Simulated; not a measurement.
# Phonon spectrum of TaW

Method: DFT PBE, scalar-relativistic, plane waves, PAW. Cutoff 420 eV, 12×12×12 k-points (Γ-centred), Fermi-Dirac smearing of 0.15 eV. No spin polarisation. Phonons by linear response, acoustic sum rule imposed.

Equilibrium structure at this level:
```
Ta W
1.0
     0.00000    3.24162    3.24162
     3.24162    0.00000    3.24162
     3.24162    3.24162    0.00000
Ta W
2 2
Direct
  0.00000 0.00000 0.00000
  0.25000 0.25000 0.25000
  0.50000 0.50000 0.50000
  0.75000 0.75000 0.75000
```

It was reached by relaxing an invented guess, and it needn't be the stable form of this composition. In a metal, frequencies and elastic constants depend on the k mesh and the smearing, soft modes and shear constants most. Spin–orbit coupling is left out, which matters for heavy elements. The q mesh is coarse, so values between its points are rough.

Force constants from linear response on a 2×2×2 q mesh.

**Question.** Is the structure dynamically stable on the q mesh?

**Answer.** Yes, on this mesh: no mode is imaginary.

**Question.** Give the frequencies (cm⁻¹) at the zone-boundary points of high symmetry (interpolated where a point lies off the q mesh).

**Answer.**
```tsv
point	q	frequencies
X	0.500 0.000 0.500	114 114 117 117 133 133 153 153 180 180 191 191
U	0.625 0.250 0.625	118 120 121 125 131 136 140 151 175 181 186 190
K	0.375 0.375 0.750	118 120 121 125 131 136 140 151 175 181 186 190
L	0.500 0.500 0.500	106 106 112 112 139 142 152 167 167 173 185 185
W	0.500 0.250 0.750	123 123 126 126 135 135 138 138 179 179 188 188
```

Run time: a run of the PBE phonon calculation behind this took 15 min of wall time on one thread of Arm Neoverse V2, with a peak memory of 1.9 GiB. Launch command: `dft run input.yaml --threads 1 --pin off --max-ram 2560MiB --backend cpu --events-out ev --progress --plain --runs-dir out`. The host was shared, so the time is rough. The program was a development build.
